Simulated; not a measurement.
Input

```yaml
crystal:
  lattice:
    - [2.8877572508, 0.0, 0.0]
    - [-1.4438786254, 2.5008711392, 0.0]
    - [0.0, 0.0, 4.884422742]
  atoms:
    - { symbol: Al, position: [0.3333333333, 0.6666666667, 0.25] }
    - { symbol: Al, position: [0.6666666667, 0.3333333333, 0.75] }
hamiltonian:
  xc: blyp
  pseudopotentials:
    kind: paw
    paw:
      Al: "pseudopotentials/Al.paw"
basis:
  ecutwfc: 420
  fft_grid_basis: typed
kpoints:
  mp_grid: { grid: [20, 20, 11], shift: [0, 0, 0] }
magnetization:
  spin_polarized: false
scf:
  occupations: { method: fermi_dirac, width: 0.1 }
output:
  write_density: true
  write_potential: true
  elf: true
  volumetric_format: npy
```

Terminal output

```
Engine: dft, x86_64-unknown-linux-gnu
Pseudopotentials: kind: paw
Pseudopotential: Al, paw, valence charge 3, recommended cutoff 420 eV (normal) 
Functional definition: BLYP
  parameter beta = 0.0042
  parameter a = 0.04918
  parameter b = 0.132
  parameter c = 0.2533
  parameter d = 0.349
  exchange = b88_x(beta = beta)
  correlation = lyp_c(a = a, b = b, c = c, d = d)
Crystal: 2 atoms, lattice volume = 35.275 Å³
Basis set: ecut = 420 eV, 701 PW (Γ), exchange–correlation on 40×40×72 points (8 copies of the dense FFT grid, shifted against one another)
Bands: 7, of which v1, the nominal top of the filled ones, is band 3 counted from 1 (2 counted from 0)
Symmetry: 24 space group operations
Space group: P63/mmc (ITA 194), of the structure as read, at distance tolerance 3.3e-5 Å
k-points: 264 of 4400
Non-local potential: Al, projectors of the file, l = 0: 2, l = 1: 2, l = 2: 1
PAW form: soft (Blöchl's): semilocal exchange-correlation on the pseudo side does not see the compensation charge
PAW frozen core: Al, regenerated for the run's functional, and the local potential with it (the file was generated under x = pbe(κ = 0.804, μ = 0.2195149727645171), c = pbe(β = 0.06672455060314922))
PAW one-centre angular grid: Al, 110 points (default); XC on 64 Gauss nodes
Initial density: superposition of atomic densities (neutral atoms: chi_scale 0, normalization atom), corrected by the library's trained network
Initial wavefunctions: pseudopotential atomic-orbital guess
Functional: x = b88, c = lyp
SCF iter   1: F=—  HF=-1080.960530 eV  |F-HF|=—  |Δ(HF+E_count)|=         —  Δρ=5.07e-3  dr2=1.10e-2  ethr=1.77e-3  ⟨swp⟩=5.2  Hψ=15037  notcnv=0
SCF iter   2: F=—  HF=-1080.959382 eV  |F-HF|=—  |Δ(HF+E_count)|=   1.15e-3  Δρ=3.33e-3  dr2=4.87e-3  ethr=1.83e-4  ⟨swp⟩=1.0  Hψ=3960  notcnv=0
SCF iter   3: F=—  HF=-1080.958682 eV  |F-HF|=—  |Δ(HF+E_count)|=   7.00e-4  Δρ=1.83e-4  dr2=1.19e-5  ethr=8.11e-5  ⟨swp⟩=1.0  Hψ=1843  notcnv=0
SCF iter   4: F=—  HF=-1080.958667 eV  |F-HF|=—  |Δ(HF+E_count)|=   1.55e-5  Δρ=1.72e-5  dr2=7.78e-8  ethr=1.98e-7  ⟨swp⟩=2.0  Hψ=2657  notcnv=0
iter 5 did not close the SCF: its close was put off for the readings that it lacked (scf_convergence_deferred on its scf_iter line)
SCF iter   5: F=-1080.958667 eV  HF=-1080.958667 eV  |F-HF|=4.99e-9  |Δ(HF+E_count)|=   1.08e-7  Δρ=3.21e-6  dr2=2.28e-9  ethr=1.30e-9  ⟨swp⟩=2.0  Hψ=2663  notcnv=0
SCF iter   6: F=-1080.958667 eV  HF=-1080.958667 eV  |F-HF|=3.73e-11  |Δ(HF+E_count)|=   5.89e-9  Δρ=2.82e-7  dr2=2.08e-11  ethr=3.80e-11  ⟨swp⟩=1.2  Hψ=5911  notcnv=0
SCF 1 converged in 6 iterations: F = -1080.958667 eV  dr2 = 2.08e-11
SCF converged after 6 iterations
Free energy (F): -1080.958667 eV
Harris-Foulkes:  -1080.958667 eV  (|F-HF|=3.73e-11)
Internal energy: -1080.929951 eV  (E = F + TS)
E sigma→0 (E₀):  -1080.944309 eV
Entropy (-TS):   -0.028716 eV (-14.358 meV/atom)
Fermi energy:    7.696634 eV
--- Per-component energies (eV) ---
  E_band       = 21.028639
  E_kinetic    = 43.694961
  E_local      = 16.329263  (includes V_loc(G=0)·N_el)
  E_nonlocal   = 22.209179
  E_hartree    = 0.211982
  E_xc         = -76.070926
  E_vxc        = -53.698125  (∫ρ·V_xc dr)
  E_paw        = -943.559039  (= ΣΔE_a)
  E_vpaw       = -7.930596  (= ΣTr[D̂ρ^β])
  E_aug_tail   = -0.000005  (compensation charges beyond the density's cutoff)
  E_ewald      = -143.769502
  E_core_change = 0.024135  (= ΣΔE_core)
  E_smearing   = -0.028716  (= −TS)
  E_closure    = 0.000000  (closes the sum)
  Σ components = -1080.958667   (vs F -1080.958667, Δ=0.00e0)
--- Band table (eV; the first three rows and the last of 264) ---
  k-point 0: bands = ["-2.9294", "2.9307", "3.3513", "18.1248", "18.1248", "18.6775", "18.6775"]
  k-point 1: bands = ["-2.8782", "2.0846", "4.2881", "17.7456", "18.1656", "18.1656", "18.7215"]
  k-point 2: bands = ["-2.7250", "1.1513", "5.4937", "16.1110", "18.2881", "18.2881", "18.8531"]
  k-point 263: bands = ["5.3511", "5.5074", "6.1320", "6.3581", "6.9263", "7.3667", "16.1496"]
```

Timing: the run behind this (2 atoms in its input) took 2.4 s of wall time on 2 threads of Intel Xeon Platinum 8259CL (Skylake/Cascade Lake). The host was shared, and the program was a development build.
